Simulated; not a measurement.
Crystal: TePt.

```
Pt Te
1.0
     3.95488    0.00000    0.00000
    -1.97744    3.42502    0.00000
     0.00000    0.00000    3.85976
Pt Te
1 1
Direct
  0.00000 0.00000 0.00000
  0.66667 0.33333 0.50000
```

Measurements of this composition are mostly on another form, of space group No. 166.

* Program: an electronic-structure code
* Task: relaxation of cell and atoms
* Functional: r2SCAN
* Dispersion: rVV10
* Potentials or basis: built-in PAW
* Cutoff: 500 eV (not typed: the program's choice for these potentials)
* k mesh: 8 × 8 × 7
* Occupations: fermi-dirac, width 0.05 eV
* Spin: no spin polarisation

At the start: volume 26.14 Å³/atom.

Task: How do energy, volume and symmetry change on relaxing?

Result: It ends after 6 steps and the volume is 21.86 Å³/atom (-16.4 %); space group P-6m2 (No. 187, to 0.05 Å).

The path:
| step | energy change (eV) | largest force (eV/Å) | volume (Å³) |
| --- | --- | --- | --- |
| 1 | 0.0000 | 0.0000 | 52.28 |
| 2 | -0.4349 | 0.0000 | 46.36 |
| 3 | -0.4932 | 0.0000 | 42.27 |
| 4 | -0.5111 | 0.0000 | 43.68 |
| 5 | -0.5111 | 0.0000 | 43.71 |
| 6 | -0.5100 | 0.0000 | 43.71 |

Final structure:
```
CELL_PARAMETERS angstrom
3.80287 0.00000 0.00000
-1.90143 3.29338 0.00000
0.00000 0.00000 3.49021
ATOMIC_POSITIONS crystal
Pt 0.00000 0.00000 0.00000
Te 0.66667 0.33333 0.50000
```

Caveat: the volume moved by over 15 %; the plane-wave basis is chosen anew once the cell has moved, so the energies of steps on either side of that aren't comparable; the PAW data sets come from PBE, with cores solved anew for the run's functional, which leaves a small shift of forces and pressure.

Time and hardware: the run behind this (2 atoms in its input) needed 54 s of wall time on 2 threads of Arm Neoverse V1, with a peak memory of 0.58 GiB. The command was `dft run input.yaml --threads 2 --pin off --max-ram 5632MiB --backend cpu --events-out ev --progress --plain --runs-dir out`. The host was shared, and the program was a development build.
